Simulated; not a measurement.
Level of theory: DFT PBE, scalar-relativistic, plane waves, PAW. All cells share a 420 eV cutoff and Γ-centred k meshes spaced at most about 0.3 Å⁻¹ (about 0.25 or finer for metals, 2π included). Spin is collinear in cells that carry moments; the others ran without spin or lost their moments.

These are static total energies at zero pressure.

Compare these two cells of CdCuO5, each relaxed at this level.

A. (no moments)

```yaml
crystal:
  lattice:
    - [1.93816, -6.46901, 0.00000]
    - [1.93816, 6.46901, 0.00000]
    - [0.00000, 0.00000, 5.83905]
  atoms:
    - { symbol: Cd, position: [0.50000, 0.50000, 0.00000] }
    - { symbol: Cu, position: [0.00000, 0.00000, 0.50000] }
    - { symbol: O, position: [0.44130, 0.21927, 0.50000] }
    - { symbol: O, position: [0.55870, 0.78073, 0.50000] }
    - { symbol: O, position: [0.78073, 0.55870, 0.50000] }
    - { symbol: O, position: [0.21927, 0.44130, 0.50000] }
    - { symbol: O, position: [0.00000, 0.00000, 0.00000] }
```

B. (parallel moments up to 0.3 μB)

```yaml
crystal:
  lattice:
    - [3.28141, 0.00000, 0.00000]
    - [-1.64070, 2.84178, 0.00000]
    - [0.00000, 0.00000, 10.36697]
  atoms:
    - { symbol: Cd, position: [0.33333, 0.66667, 0.02107] }
    - { symbol: Cu, position: [0.00000, 0.00000, 0.38924] }
    - { symbol: O, position: [0.66667, 0.33333, 0.13817] }
    - { symbol: O, position: [0.66667, 0.33333, 0.27792] }
    - { symbol: O, position: [0.33333, 0.66667, 0.44937] }
    - { symbol: O, position: [0.00000, 0.00000, 0.76222] }
    - { symbol: O, position: [0.00000, 0.00000, 0.88901] }
```

**Question.** Which would you expect to be lower, and how large is the difference?

**Answer.** They are level within the accuracy (under 1 meV/atom apart). A has space group Cmmm (No. 65), 20.9 Å³/atom and no gap on its mesh; B has space group P3m1 (No. 156), 13.8 Å³/atom and no gap. Counting O atoms around Cd and Cu (those within 1.25 times the shortest such distance or 1.15 times the sum of covalent radii, 1.27 where that leaves under three; a plus sign parts nearer from farther groups), A has Cd 2, Cu 4 and B has Cd 6, Cu 3+3. A and B both hold O–O pairs. Their magnetic states differ too, which can make part of the margin. In A, around Cd lie 2 O at 1.94 Å; around Cu lie 4 O at 1.92 Å; O on a site of symmetry m has 1 O at 1.32 Å and 1 Cu at 1.92 Å; 1 more site not described. In B, around Cd lie 6 O at 2.25–2.34 Å; around Cu lie 3 O at 1.99 Å and 3 O at 2.22 Å; O on its first site is surrounded by 1 O at 1.45 Å and 3 Cd at 2.25 Å; 4 more sites not described. Both come from invented guesses. The lowest form computed is the arrangement of A with parallel moments up to 0.2 μB (Cmmm), 47 meV/atom below it.

For metals, differences of a few meV/atom aren't resolved. No dispersion correction is applied, so the spacing and binding between layers, chains or molecules are poorly described (Cmmm, P3m1), and this can change margins and order among such cells. In such compounds of Cu a zero gap at this level may well be an artefact, since no Hubbard U is applied. In Cmmm an odd number of electrons in the primitive cell allows no gap without spin; a larger cell or a magnetic state could open one. Another magnetic order may lie lower. Cells relaxed within their symmetry can be saddle points. Some types were kept out of the candidates beforehand, so the set may lack a known form.
